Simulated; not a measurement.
# Settings compared: HfNiF6

The input file (plane waves):

```yaml
crystal:
  lattice:
    - [0.0, 3.964934, 3.964934]
    - [3.964934, 0.0, 3.964934]
    - [3.964934, 3.964934, 0.0]
  atoms:
    - { symbol: F, position: [0.24491, 0.24491, 0.75509] }
    - { symbol: F, position: [0.75509, 0.75509, 0.24491] }
    - { symbol: F, position: [0.75509, 0.24491, 0.24491] }
    - { symbol: F, position: [0.24491, 0.75509, 0.75509] }
    - { symbol: F, position: [0.24491, 0.75509, 0.24491] }
    - { symbol: F, position: [0.75509, 0.24491, 0.75509] }
    - { symbol: Ni, position: [0.5, 0.5, 0.5], spin: 1.8 }
    - { symbol: Hf, position: [0.0, 0.0, 0.0] }
kpoints:
  mp_grid: { grid: [4, 4, 4], shift: [0, 0, 0] }
magnetization:
  spin_polarized: true
scf:
  occupations: { method: fermi_dirac, width: 0.0101 }
hamiltonian:
  pseudopotentials: { kind: paw }
  xc: r2scan
  hubbard:
    projectors: all-electron-ortho-atomic
    sites:
      - { species: Ni, l: d, u_eff: 3.29 }
      - { species: F, l: p, u_eff: 0.0 }
    v: [{ species: [Ni, F], l: [d, p], v: 0.46, r_cut: 2.427 }]
basis:
  ecutwfc: 500
output:
  forces: true
  stress: true
  eigenvalues: true
relax:
  max_steps: 40
  cell: {}
```

Launch command:

```bash
dft run input.yaml --threads 1 --pin off --max-ram 2560MiB --backend cpu --events-out ev --progress --plain --runs-dir out
```

Origin of the cell: a known structure type with other elements, at an estimated volume, so it need not be a known compound.

Output of this run (shortened):

```
F: projections on atomic orbitals take those of the free atom [He] 2s2 2p5, of charge +0.00 (hamiltonian.pseudopotentials.projection_atoms); the dataset's partial waves leave at most 1.6e-8 o […]
Ni: projections on atomic orbitals take those of the free atom [Ne] 3s2 3p6 3d8 4s2, of charge +0.00 (hamiltonian.pseudopotentials.projection_atoms); the dataset's partial waves leave at most […]
Hf: projections on atomic orbitals take those of the free atom [Kr 4d10] 4f14 5s2 5p6 5d2 6s2, of charge +0.00 (hamiltonian.pseudopotentials.projection_atoms); the dataset's partial waves lea […]
Pseudopotentials: kind: paw
Pseudopotential: F, paw, valence charge 7, recommended cutoff 500 eV (meta_gga), F.paw
Pseudopotential: Ni, paw, valence charge 18, recommended cutoff 500 eV (meta_gga), Ni.paw
Pseudopotential: Hf, paw, valence charge 26, recommended cutoff 500 eV (meta_gga), Hf.paw
Functional definition: r2SCAN
  exchange = r2scan_x(k0 = k0, k1 = k1, a1 = a1)
  correlation = r2scan_c
Crystal: 8 atoms, lattice volume = 124.663 Å³
[… 16 lines left out …]
Initial density: superposition of atomic densities (chi_scale 0.1, normalization cell, long waves kept (reshape's long-wave potential 0.04 eV rms))
Starting moments: Σ|m| = 1.8 μB on 1 of 8 sites
Functional: x = r2scan, c = r2scan; τ floored in thin density (d = 2e-4 eV/Å³)
SCF iter   1: F=—  HF=-26465.693358 eV  Δρ=2.34e-1  dr2=1.29e2  dr2_τ=6.78e-1  dr2_m=6.16e0  M=0.055 μB ∫|m|=0.137 μB
SCF iter   2: F=—  HF=-26445.524183 eV  Δρ=6.77e-2  dr2=1.07e1  dr2_τ=3.18e-1  dr2_m=1.38e0  M=2.000 μB ∫|m|=2.012 μB  defer=59  κ⁻¹=1.0e0(r=1)
SCF iter   3: F=—  HF=-26444.325041 eV  Δρ=2.86e-2  dr2=4.26e0  dr2_τ=2.64e-2  dr2_m=1.00e-2  M=2.000 μB ∫|m|=2.050 μB  defer=78  κ⁻¹=1.8e-2(r=2)
SCF iter   4: F=—  HF=-26444.428922 eV  Δρ=1.07e-2  dr2=6.25e-1  dr2_τ=1.32e-2  dr2_m=3.19e-3  M=2.000 μB ∫|m|=2.057 μB  defer=75
SCF iter   5: F=—  HF=-26445.059275 eV  Δρ=7.87e-3  dr2=3.16e-1  dr2_τ=2.10e-3  dr2_m=2.24e-3  M=2.000 μB ∫|m|=2.059 μB  defer=75  κ⁻¹=1.0e0(r=1)
[… 6 lines left out …]
SCF iter  12: F=—  HF=-26445.952384 eV  Δρ=7.32e-5  dr2=1.55e-5  dr2_τ=1.68e-7  dr2_m=2.81e-7  M=2.000 μB ∫|m|=2.047 μB  defer=63  κ⁻¹=2.3e-5(r=8)
SCF iter  13: F=—  HF=-26445.952545 eV  Δρ=6.39e-5  dr2=5.37e-6  dr2_τ=1.35e-7  dr2_m=8.58e-8  M=2.000 μB ∫|m|=2.047 μB  defer=63  κ⁻¹=5.2e-6(r=8)
SCF iter  14: F=—  HF=-26445.952568 eV  Δρ=2.39e-5  dr2=1.14e-6  dr2_τ=2.67e-8  dr2_m=6.21e-9  M=2.000 μB ∫|m|=2.047 μB  defer=63  κ⁻¹=5.1e-6(r=8)
SCF iter  15: F=—  HF=-26445.952573 eV  Δρ=7.54e-6  dr2=2.09e-7  dr2_τ=4.06e-9  dr2_m=1.17e-9  M=2.000 μB ∫|m|=2.047 μB  defer=63  κ⁻¹=7.4e-6(r=8)
SCF iter  16: F=-26445.952575 eV  HF=-26445.952574 eV  Δρ=4.67e-6  dr2=7.44e-8  dr2_τ=1.22e-9  dr2_m=6.41e-10  M=2.000 μB ∫|m|=2.047 μB
relax step   1: F+E_penalty+E_count = -26445.952575 eV  Δ(F+E_penalty+E_count) = +0.000e0 eV  max|allowed force component| = 1.700e0 eV/Å  Δτ_max = 0.0000 Å  P = +6.009 GPa  Ω = 124.663 Å³  ( […]
relax step   2: F+E_penalty+E_count = -26446.197369 eV  Δ(F+E_penalty+E_count) = -2.448e-1 eV  max|allowed force component| = 1.526e-1 eV/Å  Δτ_max = 0.0344 Å  P = -0.381 GPa  Ω = 128.417 Å³ […]
relax step   3: F+E_penalty+E_count = -26446.201535 eV  Δ(F+E_penalty+E_count) = -4.167e-3 eV  max|allowed force component| = 3.598e-2 eV/Å  Δτ_max = 0.0047 Å  P = -0.243 GPa  Ω = 127.891 Å³ […]
relax step   4: F+E_penalty+E_count = -26446.202446 eV  Δ(F+E_penalty+E_count) = -9.110e-4 eV  max|allowed force component| = 3.333e-3 eV/Å  Δτ_max = 0.0021 Å  P = -0.015 GPa  Ω = 127.471 Å³ […]
relax step   5: F+E_penalty+E_count = -26446.204538 eV  Δ(F+E_penalty+E_count) = -2.092e-3 eV  max|allowed force component| = 3.518e-3 eV/Å  Δτ_max = 0.0000 Å  P = -0.032 GPa  Ω = 127.471 Å³  stress off target by 3.18e-2 GPa […]
a single-point calculation of the run's input, under the relaxation's own `scf.mixing.negative_modes` where the relaxation goes by `scf.lower_state_search: light` itself or types `scf.max_ite […]
SCF converged after 9 iterations
Stability not checked: this state was not tested for a lower state beside it, because the mixer in use, unlike msr1, does not test its closes by its own steps (another_mixer; see scf.mixing.algorithm and scf.lower_state_search)
Magnetization: 2.0000 μB (44.0000 up, 42.0000 down)
Absolute magnetization: 2.0467 μB (∫|ρ↑−ρ↓|, with the PAW one-centre terms)
Spin contamination: 0.0015 ħ² per cell (⟨S²⟩ above its minimum at these occupations)
Per-site moments (μB) at R_I (Å): [(0.023933, 0.823535), (0.023933, 0.823535), (0.023933, 0.823535), (0.023933, 0.823535), (0.023933, 0.823535), (0.023933, 0.823535), (1.774986, 0.823535), (0.008800, 0.824191)]
Free energy (F): -26446.204538 eV
Harris-Foulkes:  -26446.204538 eV  (|F-HF|=4.15e-10)
Internal energy: -26446.204538 eV  (E = F + TS)
E sigma→0 (E₀):  -26446.204538 eV
Fermi energy:    4.729310 eV
--- Per-component energies (eV) ---
  E_band       = -1252.757037
  E_kinetic    = 1935.259622
  E_local      = -17726.264610  (includes V_loc(G=0)·N_el)
  E_nonlocal   = -159.394935
  E_hartree    = 7645.581822
  E_xc         = -830.905384
  E_vxc        = -1096.969185  (∫ρ·V_xc dr)
  E_hubbard    = 0.227411  (on-site DFT+U / exact-exchange correction)
  E_vhub       = -12.963286  (the Hubbard potential's part of the band-sum identity)
  E_paw        = -9818.146772  (= ΣΔE_a)
  E_vpaw       = 442.938833  (= ΣTr[D̂ρ^β])
  E_aug_tail   = 0.006019  (compensation charges beyond the density's cutoff)
  E_vtau       = 73.466891  (kinetic-family band-sum trace: ∫τ·v_τ [+ j·A + Jᵃ·Aᵃ] dr)
  E_ewald      = -7492.400815
  E_core_change = -0.166896  (= ΣΔE_core)
  E_smearing   = -0.000000  (= −TS)
  Σ components = -26446.204538   (vs F -26446.204538, Δ=0.00e0)
--- Forces (eV/Å), atoms counted from 1 ---
  atom   1  F      0.000000     0.000000    -0.003518
  atom   2  F     -0.000000    -0.000000     0.003518
  atom   3  F     -0.003518     0.000000     0.000000
  atom   4  F      0.003518     0.000000    -0.000000
  atom   5  F      0.000000    -0.003518     0.000000
  atom   6  F     -0.000000     0.003518     0.000000
  atom   7  Ni    -0.000000    -0.000000     0.000000
  atom   8  Hf     0.000000     0.000000    -0.000000
  max |Σ_I F_I| component: 2.60e-18 eV/Å
--- Stress (GPa, compression-positive) ---
       -0.031778      -0.000000      -0.000000
       -0.000000      -0.031778      -0.000000
       -0.000000      -0.000000      -0.031778
  P = ⅓ Tr σ = -0.0318 GPa (-0.318 kbar)
--- Relaxed structure (4 steps of the walk, 4 accepted, 1 SCFs on fresh bases) ---
  F+E_penalty+E_count = -26446.204538 eV   max|allowed force component| = 3.518e-3 eV/Å   (the final SCF, on the basis selected at the relaxed cell)
  cell:  # Å, volume = 127.4714 Å³
    - [0.0, 3.994486, 3.994486]
    - [3.994486, 0.0, 3.994486]
    - [3.994486, 3.994486, 0.0]
  atoms:
    - { symbol: F, position: [0.250100, 0.250100, 0.749900] }
    - { symbol: F, position: [0.749900, 0.749900, 0.250100] }
    - { symbol: F, position: [0.749900, 0.250100, 0.250100] }
    - { symbol: F, position: [0.250100, 0.749900, 0.749900] }
    - { symbol: F, position: [0.250100, 0.749900, 0.250100] }
    - { symbol: F, position: [0.749900, 0.250100, 0.749900] }
    - { symbol: Ni, position: [0.5, 0.5, 0.5] }
    - { symbol: Hf, position: [0.0, -1.777e-19, 1.503e-19] }
```

The same input was run again with these changes:

1. `relax.f_tol` default → 0.05; `relax.max_displacement` default → 0.3; `hamiltonian.xc` r2scan → lda; `scf.mixing.preconditioner` default → local_kerker
2. `scf.algorithm` default → direct_min; `scf.initial_density.chi_scale` default → 0.0
3. `scf.convergence.dr2_threshold` default → 0.0001; `accuracy` default → medium
4. `scf.n_extra_bands` default → 0; `scf.occupations` { method: fermi_dirac, width: 0.0101 } → { method: fermi_dirac, width: 0.3 }; `scf.max_iter` default → 50

```json
{"run": "base", "end": "converged", "SCF iterations": "65", "volume (Å³/atom)": "15.93", "max force component (eV/Å)": "0.004", "moment (μB)": "2.00", "ΔE(σ→0) (meV/atom)": "0"}
{"run": "1", "end": "converged", "SCF iterations": "51", "volume (Å³/atom)": "15.14", "max force component (eV/Å)": "0.049", "moment (μB)": "2.00", "ΔE(σ→0) (meV/atom)": "–"}
{"run": "2", "end": "converged", "SCF iterations": "49", "volume (Å³/atom)": "15.93", "max force component (eV/Å)": "0.004", "moment (μB)": "2.00", "ΔE(σ→0) (meV/atom)": "0.00"}
{"run": "3", "end": "converged", "SCF iterations": "44", "volume (Å³/atom)": "15.93", "max force component (eV/Å)": "0.006", "moment (μB)": "2.00", "ΔE(σ→0) (meV/atom)": "0.00"}
{"run": "4", "end": "input refused", "SCF iterations": "0", "volume (Å³/atom)": "–", "max force component (eV/Å)": "–", "moment (μB)": "–", "ΔE(σ→0) (meV/atom)": "–"}
```

Energies are compared only where functional, datasets, charge and starting cell are the same.

Caveats of the base run: no spin-orbit coupling, though heavy elements are present; one start, so the magnetic state may not be the lowest; the end state was compared with a single point and may differ; the relaxation held the start's symmetry, so the end may be a saddle point.

Run 3: the SCF threshold is loose for forces.

The base run took 150 s of wall time on 1 CPU thread(s) of a shared host, from the program's own first density.
